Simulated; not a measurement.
An input:

```yaml
crystal:
  lattice:
    - [3.922102436, 0.0, 0.0]
    - [-1.961051218, 3.3966403458, 0.0]
    - [0.0, 0.0, 6.4357869488]
  atoms:
    - { symbol: Ca, position: [0.3333333333, 0.6666666667, 0.25] }
    - { symbol: Ca, position: [0.6666666667, 0.3333333333, 0.75] }
hamiltonian:
  xc: blyp
  pseudopotentials:
    kind: paw
    paw:
      Ca: "pseudopotentials/Ca.paw"
basis:
  ecutwfc: 420
  fft_grid_basis: typed
kpoints:
  mp_grid: { grid: [15, 15, 8], shift: [0, 0, 0] }
magnetization:
  spin_polarized: false
scf:
  occupations: { method: fermi_dirac, width: 0.1 }
```

Output

```
Engine: dft, x86_64-unknown-linux-gnu
Pseudopotentials: kind: paw
Pseudopotential: Ca, paw, valence charge 10, recommended cutoff 420 eV (normal) 
Functional definition: BLYP
  parameter beta = 0.0042
  parameter a = 0.04918
  parameter b = 0.132
  parameter c = 0.2533
  parameter d = 0.349
  exchange = b88_x(beta = beta)
  correlation = lyp_c(a = a, b = b, c = c, d = d)
Crystal: 2 atoms, lattice volume = 85.737 Å³
Basis set: ecut = 420 eV, 1713 PW (Γ), exchange–correlation on 54×54×90 points (8 copies of the dense FFT grid, shifted against one another)
Bands: 14, of which v1, the nominal top of the filled ones, is band 10 counted from 1 (9 counted from 0)
Symmetry: 24 space group operations
Space group: P63/mmc (ITA 194), of the structure as read, at distance tolerance 4.4e-5 Å
k-points: 135 of 1800
Non-local potential: Ca, projectors of the file, l = 0: 3, l = 1: 2, l = 2: 2
PAW form: soft (Blöchl's): semilocal exchange-correlation on the pseudo side does not see the compensation charge
PAW frozen core: Ca, regenerated for the run's functional, and the local potential with it (the file was generated under x = pbe(κ = 0.804, μ = 0.2195149727645171), c = pbe(β = 0.06672455060314922))
PAW one-centre angular grid: Ca, 110 points (default); XC on 64 Gauss nodes
Initial density: superposition of atomic densities (neutral atoms: chi_scale 0, normalization atom), corrected by the library's trained network
Initial wavefunctions: pseudopotential atomic-orbital guess
Functional: x = b88, c = lyp
SCF iter   1: F=—  HF=-3645.281979 eV  |F-HF|=—  |Δ(HF+E_count)|=         —  Δρ=3.13e-3  dr2=6.28e-3  ethr=1.77e-3  ⟨swp⟩=7.3  Hψ=28079  notcnv=0
automatic band count: the SCF goes on with 18 bands, as 14 were too few: the levels above may hold too much charge
SCF iter   2: F=—  HF=-3645.282938 eV  |F-HF|=—  |Δ(HF+E_count)|=   9.59e-4  Δρ=1.83e-3  dr2=2.80e-3  ethr=3.14e-5  ⟨swp⟩=1.6  Hψ=3761  notcnv=0
SCF iter   3: F=—  HF=-3645.283837 eV  |F-HF|=—  |Δ(HF+E_count)|=   8.99e-4  Δρ=4.18e-4  dr2=2.08e-4  ethr=1.40e-5  ⟨swp⟩=3.0  Hψ=4021  notcnv=0
SCF iter   4: F=—  HF=-3645.284009 eV  |F-HF|=—  |Δ(HF+E_count)|=   1.72e-4  Δρ=1.03e-4  dr2=1.67e-5  ethr=1.04e-6  ⟨swp⟩=2.1  Hψ=2964  notcnv=0
SCF iter   5: F=—  HF=-3645.284021 eV  |F-HF|=—  |Δ(HF+E_count)|=   1.25e-5  Δρ=4.45e-5  dr2=3.28e-6  ethr=8.35e-8  ⟨swp⟩=2.1  Hψ=3585  notcnv=0
SCF iter   6: F=—  HF=-3645.284022 eV  |F-HF|=—  |Δ(HF+E_count)|=   4.62e-7  Δρ=1.38e-5  dr2=2.95e-7  ethr=1.64e-8  ⟨swp⟩=3.0  Hψ=4249  notcnv=0
SCF iter   7: F=-3645.284022 eV  HF=-3645.284022 eV  |F-HF|=2.14e-8  |Δ(HF+E_count)|=   1.24e-7  Δρ=3.41e-6  dr2=1.44e-8  ethr=5.00e-10  ⟨swp⟩=2.0  Hψ=4359  notcnv=0
SCF 1 converged in 7 iterations: F = -3645.284022 eV  dr2 = 1.44e-8
SCF converged after 7 iterations
Free energy (F): -3645.284022 eV
Harris-Foulkes:  -3645.284022 eV  (|F-HF|=2.14e-8)
Internal energy: -3645.193282 eV  (E = F + TS)
E sigma→0 (E₀):  -3645.238652 eV
Entropy (-TS):   -0.090740 eV (-45.370 meV/atom)
Fermi energy:    5.305173 eV
--- Per-component energies (eV) ---
  E_band       = -345.952470
  E_kinetic    = 551.143753
  E_local      = -1711.250791  (includes V_loc(G=0)·N_el)
  E_nonlocal   = 129.155698
  E_hartree    = 574.085635
  E_xc         = -268.323750
  E_vxc        = -333.867759  (∫ρ·V_xc dr)
  E_paw        = -1731.736854  (= ΣΔE_a)
  E_vpaw       = -129.307773  (= ΣTr[D̂ρ^β])
  E_aug_tail   = -0.000011  (compensation charges beyond the density's cutoff)
  E_ewald      = -1188.302498
  E_core_change = 0.035537  (= ΣΔE_core)
  E_smearing   = -0.090740  (= −TS)
  E_closure    = 0.000000  (closes the sum)
  Σ components = -3645.284022   (vs F -3645.284022, Δ=0.00e0)
```

Launched by

```sh
dft run input.yaml --threads 2 --pin off --max-ram 5120MiB --backend cpu --events-out ev --progress --plain --runs-dir out
```

On 2 threads of Intel(R) Xeon(R) Platinum 8488C (Sapphire Rapids) (shared host) this took about 2.9 s of wall time and 5.5 s of CPU time.
